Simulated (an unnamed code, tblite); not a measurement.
CsBr: GFN2-xTB, run from Python

These are simulated results from tblite 0.8.0, not measurements. The cell was built from a prototype and was relaxed with r2SCAN in plane waves (unnamed code). Not every such cell is a known phase. All runs are without spin polarisation.

It is hexagonal, P6_3/mmc (No. 194); conventional cell a = 5.036 Å, c = 8.879 Å, 48.75 Å³ an atom. Cs has 6 Br at 3.66 Å; Br has 6 Cs at 3.66 Å.

tblite solves periodic systems at the zone centre alone, so the script builds a cluster of 2×2×1 conventional cells (16 atoms), which folds in a coarse mesh of k points.

run.py reads:

```python
import json
from ase import Atoms
from ase.build import make_supercell
from ase.units import Bohr, GPa, Hartree
from tblite.interface import Calculator

atoms = Atoms(['Cs', 'Cs', 'Br', 'Br'],
              cell=[[5.035733, -0.0, -0.0], [-2.517867, 4.361073, -0.0], [-0.0, -0.0, 8.878622]],
              scaled_positions=[[0.0, -0.0, 0.0], [0.0, 0.0, 0.5], [0.333333, 0.666667, 0.25], [0.666667, 0.333333, 0.75]],
              pbc=True)
cluster = make_supercell(atoms, [[2, 0, 0], [0, 2, 0], [0, 0, 1]])
calc = Calculator('GFN2-xTB', cluster.numbers, cluster.positions / Bohr, lattice=cluster.cell[:] / Bohr, periodic=cluster.pbc)
calc.set('temperature', 0.02 / Hartree)
calc.set('max-iter', 150)
res = calc.singlepoint()
levels = res.get('orbital-energies') * Hartree
nv = round(res.get('orbital-occupations').sum() / 2)
cells = len(cluster) // len(atoms)
out = {'energy_per_cell': res.get('energy') * Hartree / cells, 'homo': levels[nv - 1], 'lumo': levels[nv],
       'stress': (-res.get('virial') * Hartree / cluster.get_volume() / GPa).tolist(), 'charges': res.get('charges')[:len(atoms)].tolist(), 'electrons': 2 * nv / cells}
json.dump(out, open('results.json', 'w'))
for key, value in out.items():
    print(key, value)
```

Command: `python run.py`.

What it printed:

```
------------------------------------------------------------
  cycle        total energy    energy error   density error
------------------------------------------------------------
      1     -34.60455142286  -3.4615222E+01   4.1369930E-01
      2     -34.88571576542  -2.8116434E-01   2.8248923E-01
      3     -34.82637225308   5.9343512E-02   1.4086917E-01
      4     -35.01928828725  -1.9291603E-01   1.1455516E-01
      5     -35.07945618523  -6.0167898E-02   6.5286526E-03
      6     -35.07942391318   3.2272052E-05   6.4288153E-03
      7     -35.07968753633  -2.6362315E-04   4.1745669E-03
      8     -35.07987408419  -1.8654786E-04   2.3519154E-04
      9     -35.07987465360  -5.6940499E-07   1.6309258E-04
     10     -35.07987481605  -1.6244653E-07   4.7648973E-05
     11     -35.07987483273  -1.6684751E-08   2.4933538E-06
------------------------------------------------------------

energy_per_cell -238.64300393997436
homo -11.476621985034452
lumo -4.6789588723861595
stress [[0.4002998041980626, -0.0002621644639949194, -3.0308978275672456e-06], [-0.0002621644639949368, 0.3999964659828407, -3.5516256354509535e-06], [-3.0308978275666455e-06, -3.5516256354545564e-06, 2.467461529968017]]
charges [0.612378354505352, 0.6123815910726836, -0.6123878712963093, -0.6123849724902762]
electrons 16.0
```

The cycle table is in hartree for the whole cluster, and the lines after it are in eV (the energy for one cell). The printed stress is in GPa and positive in compression, and the pressure is its mean diagonal.

GFN2-xTB gives a gap of 6.80 eV. On the same cell, plane-wave PBE (unnamed code, 6×6×4 k points and the special points) gives a gap of 4.32 eV and r2SCAN a gap of 4.89 eV; on shared hosts these took about 20 and 47 core-seconds on the 4-atom cell. Spin-orbit coupling, left out in all these runs, can cut or reorder the gap by tenths of an eV, up to about 1 eV with Pb or Bi. xTB was fitted to molecules, so gaps, charges and pressures of solids can be far off, and the gap also depends on the size of the cluster.

The same script was run on cells scaled at fixed shape and fractional coordinates:

```json
{"volume (Å³/atom)": "42.90", "energy (meV/atom)": "57.5", "pressure (GPa, positive in compression)": "2.13", "gap (eV)": "7.94"}
{"volume (Å³/atom)": "45.82", "energy (meV/atom)": "24.2", "pressure (GPa, positive in compression)": "1.55", "gap (eV)": "7.33"}
{"volume (Å³/atom)": "48.75", "energy (meV/atom)": "0.0", "pressure (GPa, positive in compression)": "1.09", "gap (eV)": "6.80"}
{"volume (Å³/atom)": "51.67", "energy (meV/atom)": "-16.6", "pressure (GPa, positive in compression)": "0.74", "gap (eV)": "6.33"}
{"volume (Å³/atom)": "54.60", "energy (meV/atom)": "-27.8", "pressure (GPa, positive in compression)": "0.49", "gap (eV)": "5.92"}
```

The minimum lies beyond the largest of these volumes.

xTB was fitted mostly to molecules, and a small cluster samples few k points, so gaps, pressures and kinks along a curve can be far from a solid's.

The runs are scalar-relativistic, without spin-orbit coupling.
